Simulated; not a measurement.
All numbers below come from an electronic-structure code, DFT PBE, scalar-relativistic, plane waves, PAW. Settings: cutoff 420 eV, Γ-centred meshes spaced at most about 0.3 Å⁻¹, and about 0.25 Å⁻¹ or finer for metals (2π included), Gaussian smearing. Spin is collinear.

Temperature and zero-point effects are left out.

Compare these two cells of TiAuC₆N₆, each relaxed at this level.

1. (parallel moments up to 0.8 μB)

```
Ti C Au N
1.0
     0.00000    5.58424    5.58424
     5.58424    0.00000    5.58424
     5.58424    5.58424    0.00000
Ti C Au N
1 6 1 6
Direct
  0.00000 0.00000 0.00000
  0.80572 0.19428 0.19428
  0.19428 0.80572 0.19428
  0.19428 0.19428 0.80572
  0.19428 0.80572 0.80572
  0.80572 0.19428 0.80572
  0.80572 0.80572 0.19428
  0.50000 0.50000 0.50000
  0.70127 0.29873 0.29873
  0.29873 0.70127 0.29873
  0.29873 0.29873 0.70127
  0.29873 0.70127 0.70127
  0.70127 0.29873 0.70127
  0.70127 0.70127 0.29873
```

2. (parallel moments up to 0.8 μB)

```
Ti C Au N
1.0
     0.00000    5.48100    5.48100
     5.48100    0.00000    5.48100
     5.48100    5.48100    0.00000
Ti C Au N
1 6 1 6
Direct
  0.50000 0.50000 0.50000
  0.79745 0.20255 0.20255
  0.20255 0.79745 0.20255
  0.20255 0.20255 0.79745
  0.20255 0.79745 0.79745
  0.79745 0.20255 0.79745
  0.79745 0.79745 0.20255
  0.00000 0.00000 0.00000
  0.69093 0.30907 0.30907
  0.30907 0.69093 0.30907
  0.30907 0.30907 0.69093
  0.30907 0.69093 0.69093
  0.69093 0.30907 0.69093
  0.69093 0.69093 0.30907
```

Question: Which arrangement of the elements on these sites is preferred, and by what margin?

Answer: Cell 2 is lower, by 179 meV/atom. The two share one framework of sites and differ in which element sits where. Cell 1 has space group Fm-3m (No. 225), 24.9 Å³/atom and no gap on its mesh; cell 2 has space group Fm-3m (No. 225), 23.5 Å³/atom and no gap. The shortest distance is 1.17 Å (C–N) in cell 1 and 1.17 Å (C–N) in cell 2. The denser one is the lower, and pressure would at first widen the difference. Even the lower one lies +0.48 eV/atom against the reference forms of the elements (uncorrected), so neither is stable at this level. In cell 1, around Ti lie 6 C at 2.17 Å; C is surrounded by 1 N at 1.17 Å and 1 Ti at 2.17 Å; Au is surrounded by 6 N at 2.25 Å; N is surrounded by 1 C at 1.17 Å and 1 Au at 2.25 Å. In cell 2, Ti has 6 N at 2.09 Å; around C lie 1 N at 1.17 Å and 1 Au at 2.22 Å; around Au lie 6 C at 2.22 Å; N has 1 C at 1.17 Å and 1 Ti at 2.09 Å. Both come from invented guesses.

Spin–orbit coupling, which can matter for Au, is left out. In such compounds of Ti a zero gap at this level may well be an artefact, since no Hubbard U is applied. The magnetic state reached may not be the lowest. Cells relaxed within their symmetry can be saddle points.
